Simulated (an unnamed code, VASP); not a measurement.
**WS2: VASP beside the unnamed code**

```
S W
1.0
     3.18101    0.00000    0.00000
    -1.59051    2.75484    0.00000
     0.00000    0.00000   25.08475
S W
2 1
Cartesian
  1.5905 0.9183 14.6136
  1.5905 0.9183 17.7697
  -1.5905 2.7548 16.2160
```

Alike in both runs: task single point; functional r2SCAN; k mesh 12 × 12 × 1; occupations gaussian, width 0.04 eV; no spin polarisation.

|  | VASP | unnamed code |
| --- | --- | --- |
| version | VASP 6.6.1 | unnamed code |
| potentials or method | VASP PAW PBE potentials, release 64 (S, W_sv) | scalar-relativistic, plane waves, PAW |
| plane-wave cutoff (eV) | 520 | 500 |
| valence electrons in the cell | 26 | 26 |

|  | VASP | unnamed code | unnamed code less VASP |
| --- | --- | --- | --- |
| gap on the k mesh at the Fermi level (eV) | 1.97 | 1.97 | -0.004 |
| least direct gap on the mesh (eV) | 1.97 | 1.97 | -0.004 |
| rms of the force components (eV/Å) | 0.361 | 0.365 | +0.0045 |

The unnamed code warned: «xc_potential_rough_in_thin_density».

Caveats: the PAW data sets were made with another functional, which shifts forces and pressure a little (VASP); spin-orbit coupling is left out, which moves the levels of the heavy elements. r2SCAN opens gaps a little over a GGA but as a rule still falls short of measured ones.

How long it took:

- unnamed code: 11 s of wall time on 2 threads of an Intel Xeon Platinum 8488C (Sapphire Rapids), started by `dft run input.yaml --threads 2 --pin off --max-ram 5120MiB --backend cpu --events-out ev --progress --plain --runs-dir out`.

Each run was timed once on a host shared with other jobs, which can slow it. A time includes anything else that the run computed. The unnamed code was a development build.
